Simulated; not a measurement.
**In₂O₃ (corundum sites, R-3c): zone-centre phonons and dielectric response**

Perturbation theory with PBEsol in a plane-wave code on the PBEsol cell, ground state and force constants on a 4×4×4 mesh. The values are computed, spin-unpolarised, and not measurements.

The symmetry is R-3c (No. 167, trigonal); a = 5.512 Å, c = 14.537 Å in the conventional setting, 12.75 Å³ an atom. Around In lie 6 O at 2.13–2.26 Å; around O lie 4 In at 2.13–2.26 Å.

```
In O
1.0
     2.75624    1.59131    4.84554
    -2.75624    1.59131    4.84554
     0.00000   -3.18263    4.84554
In O
4 6
Direct
  0.14255 0.14255 0.14255
  0.35745 0.35745 0.35745
  0.64255 0.64255 0.64255
  0.85745 0.85745 0.85745
  0.95413 0.54587 0.25000
  0.45413 0.75000 0.04587
  0.54587 0.25000 0.95413
  0.25000 0.95413 0.54587
  0.75000 0.04587 0.45413
  0.04587 0.45413 0.75000
```

Optical modes without the longitudinal term:
```
ω (cm⁻¹)  degeneracy  IR intensity, summed over the level ((D/Å)²/amu)
     122           1                                              0.00
     156           1                                              0.00
     164           2                                              0.00
     168           2                                              0.00
     213           2                                              0.00
     231           1                                              0.00
     255           1                                             34.12
     262           2                                              0.00
     286           2                                             30.78
     367           1                                              0.00
     369           2                                              0.00
     413           2                                             74.99
     467           2                                              3.27
     470           1                                             18.58
     482           1                                              0.00
     531           1                                              0.00
     565           2                                              0.00
     589           1                                              0.00
```

The zone-centre optical frequencies run from 122 to 589 cm⁻¹, none imaginary (the rest of the zone wasn't tested). The long-range field leaves the highest mode where it is. By the program's warning the force constants, and with them frequencies and ε⁰, aren't converged on this mesh. Of the real levels 6 are infrared active, the strongest at 413 cm⁻¹.

The clamped-ion dielectric constant comes out as 5.24 along x and y, 4.98 along z. With the ions relaxed, ε⁰ is 12.2 along x and y, 15.2 along z. Born charges, averaged over directions: In +3.36, O -2.24 e. The program notes that the ground state's band table doesn't vouch for all the bands that the response reads.

For comparison, on the r2SCAN cell the mean ε∞ is 4.47 with r2SCAN (ground state on 6×6×6; least gap 1.80 eV).

Spin-orbit coupling is left out, which matters wherever the heavy atoms make up the band edges.

Timing: 7 timed runs behind this took 9.5 s to 2.2 min of wall time each (median 46 s), on 2 threads of AMD EPYC 7R13 (Zen 3), plus one NVIDIA H100 GPU for 2 of the runs. For example: PBE band structure (10 atoms), 9.5 s on 2 threads; r2SCAN single point (10 atoms), 13 s on 2 threads; PBEsol relaxation (10 atoms), 33 s on 2 threads; PBE relaxation (10 atoms), 46 s on 2 threads; r2SCAN relaxation (10 atoms), 48 s on 2 threads; PBEsol phonon run, 83 s on one NVIDIA H100 GPU, with 2 threads. Each time covers all that its run computed. The hosts were shared with other jobs. The program was a development build.
